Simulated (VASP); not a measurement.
Set up this calculation in VASP 6.6.1, as the native input.

```
Task                   : relaxation of cell and atoms
Functional             : r2SCAN
Dispersion             : rVV10
Potentials or basis    : VASP PAW PBE potentials, release 64 (Rh_pv, Al)
Cutoff                 : 600 eV
k mesh                 : 14 × 14 × 14
Occupations            : methfessel-paxton, width 0.1 eV
Spin                   : no spin polarisation
Further INCAR settings : ALGO = Normal; EDIFF = 1e-07; IBRION = 2; EDIFFG = -0.005; NSW = 40; ISIF = 3
```

The structure of AlRh lies in POSCAR:

```
AlRh
1.0
    2.9600000000      0.0000000000      0.0000000000
    0.0000000000      2.9600000000      0.0000000000
    0.0000000000      0.0000000000      2.9600000000
Rh Al
1 1
Direct
    0.0000000000      0.0000000000      0.0000000000
    0.5000000000      0.5000000000      0.5000000000
```

The cell was built by a generator and needn't be a form met in nature.

One way to write it, as run:

INCAR

```
SYSTEM = AlRh
ALGO = Normal
BPARAM = 11.95
CPARAM = 0.0093
EDIFF = 1E-7
EDIFFG = -0.005
ENCUT = 600
IBRION = 2
ISIF = 3
ISMEAR = 1
IVDW_NL = 2
LASPH = .TRUE.
LCHARG = .FALSE.
LMIXTAU = .TRUE.
LREAL = .FALSE.
LUSE_VDW = .TRUE.
LWAVE = .FALSE.
METAGGA = R2SCAN
NELM = 120
NSW = 40
PREC = Accurate
SIGMA = 0.1
```

KPOINTS

```
k-points
0
G
  14 14 14
  0 0 0
```

Potentials or basis: VASP PAW PBE potentials, release 64 (Rh_pv, Al).

The run is started by

```console
$ cat potpaw_PBE.64/Rh_pv/POTCAR potpaw_PBE.64/Al/POTCAR > POTCAR
$ mpirun -np 1 vasp_std > vasp.out
```

It gave:

* Relaxed volume: 13.12 Å³/atom
* Relaxed cell: a = 2.972 Å, b = 2.972 Å, c = 2.972 Å, α = 90.00°, β = 90.00°, γ = 90.00°
* Space group after relaxing (to 0.05 Å): Pm-3m (No. 221)
* Energy gained by relaxing: 1.3 meV/atom
* Ionic steps: 3
* Pressure after relaxing: 0.0 GPa
* Band gap on the k mesh: none (metal or under the smearing width)

Caveat: the PAW data sets were made with another functional, which shifts forces and pressure a little; pairwise dispersion overbinds metals, which lowers pressure and volume.

It took 4.8 min on 1 thread of Intel(R) Xeon(R) Platinum 8488C (Sapphire Rapids), on a shared host, peak memory 0.26 GiB.
